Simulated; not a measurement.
# How the functional changes EuFe2As2 (ThCr2Si2-type start)

The compound was started in one structure type and brought to zero pressure at each level (plane-wave PAW code unnamed, Gaussian smearing of 0.05 eV, scalar-relativistic unless SOC, spin–orbit coupling, is named). PBE+U (6 eV): U_eff = 6 eV on Eu 4f.

Whether the compound forms in this structure isn't claimed.

The cell at PBE (neighbours within 15 % of each site's shortest distance, so a longer bond may be listed from one end only): It takes space group Fmm2 (No. 42, orthorhombic). Conventional cell: a = 5.500 Å, b = 11.603 Å, c = 5.597 Å, α = 90.00°, β = 90.00°, γ = 90.00°. Eu (site symmetry mm2) is surrounded by 8 As at 3.18 to 3.23 Å and 8 Fe at 3.50 Å. Around Fe (site symmetry 2) lie 4 As at 2.35 Å. Around As (site symmetry m) lie 4 Fe at 2.35 Å.

| level | cutoff (eV) | k-mesh | final group | a (Å) | b (Å) | c (Å) | V (Å³/atom) | gap (eV) | B0 (GPa) | E_f (eV/atom) | largest moment (μB) | moments |
| --- | --- | --- | --- | --- | --- | --- | --- | --- | --- | --- | --- | --- |
| PBE | 420 | 10×10×5 | Fmmm | 5.500 | 5.597 | 11.603 | 17.86 | metal | – | -0.59 | 6.72 | opposed |
| PBE+U (6 eV)† | 420 | 10×10×10 | I4/mmm | 3.963 | 3.963 | 11.308 | 17.76 | metal | – | – | 6.93 | parallel |
| r²SCAN | 500 | 10×10×10 | I4/mmm | 3.841 | 3.841 | 12.503 | 18.44 | metal | – | – | 6.79 | parallel |

Volumes against PBE: PBE+U (6 eV) −0.5 %, r²SCAN +3.3 %. With the Hubbard U the volume changes by −0.5 %, the largest moment goes from 6.72 to 6.93 μB and no gap opens. The magnetic order or the space group changes as well, so the shifts can't be laid to this change alone. Groups are found with a tolerance of 0.05 Å; strictly, PBE has Fmm2, a slight lowering. The levels end in different space groups, so their lattice constants may refer to different conventional cells.

† A lower electronic state or magnetic order may exist, which would shift these entries. The magnetic order is the one that the runs kept or chose among a few; it needn't be the lowest. Without a U the 4f levels of Eu lie too near the Fermi level, which narrows or closes gaps and makes cells with divalent Eu too short. The heavy elements are treated without spin–orbit coupling. The PAW datasets are PBE ones. E_f is the formation energy from the elements run alike, at 0 K, without zero-point energy or dispersion between the molecules, chains or layers of the solid elements; it is good to about 0.01 eV/atom as a calculation, less where an element has an open f shell.

All runs used the PAW datasets of the set soft_2.

Time and hardware: 10 of the runs behind this (inputs of 5 to 10 atoms) took 77 s to 6.3 min of wall time each (median 1.9 min), on 4 threads of various AMD EPYC and Arm Neoverse processors. Launch command: `dft run input.yaml --threads 4 --pin off --max-ram 7168MiB --backend cpu --events-out ev --progress --plain --runs-dir out`. The hosts were shared, and the program was a development build.
